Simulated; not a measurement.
KF — XPS core lines

Cell: a COD entry, its atoms then relaxed with PBE in this cell, repeated to a supercell; a hole's nearest image is 7.6 Å away.

Space group Fm-3m (No. 225); a = 5.3437 Å.

| site | Wyckoff | site symmetry | x | y | z |
| --- | --- | --- | --- | --- | --- |
| K1 | 4a | m-3m | 0.0000 | 0.0000 | 0.0000 |
| F9 | 4b | m-3m | 0.5000 | 0.5000 | 0.5000 |

One atom of each set is listed; the run and its k-mesh use a cell of 16 atoms with edges of 7.56, 7.56, 7.56 Å.

Level of theory: DFT, PBE, plane waves and PAW, scalar-relativistic, 420 eV cutoff, Γ-centred 3×3×3 k-points, fixed occupations.

Each value is a total-energy difference between the cell with one core hole and the ground state (ΔSCF), counted from the top of the valence band. The cell with the hole is spin-polarised, as the shell with the hole is left with one unpaired spin. The periodic images are corrected with the calculated ε∞ = 1.99.

Task: What binding energies does the calculation give for K 2p, F 1s?

Result: 

```csv
line,atom,first shell,E_B (eV),j = l + ½ / j = l − ½ (eV)
K 2p,1,6 F at 2.67 Å,289.8,288.9 / 291.7
F 1s,9,6 K at 2.67 Å,679.9,–
```

For p, d and f shells E_B is the weighted mean of the two lines, whose splitting comes from the free atom's Dirac orbitals.

The program doubts some values: the cell is too small to check the potential alignment. Absolute PBE values can be off by an eV or more. Multiplets, satellites and widths aren't calculated.

A run of the calculation behind this (16 atoms in its input) took 32 s of wall time on one thread of Intel Xeon 6975P-C (Granite Rapids). The command was `dft run input.yaml --threads 1 --pin off --max-ram 2560MiB --backend cpu --events-out ev --progress --plain --runs-dir out`. The host was shared, so the time is rough. The program was a development build.
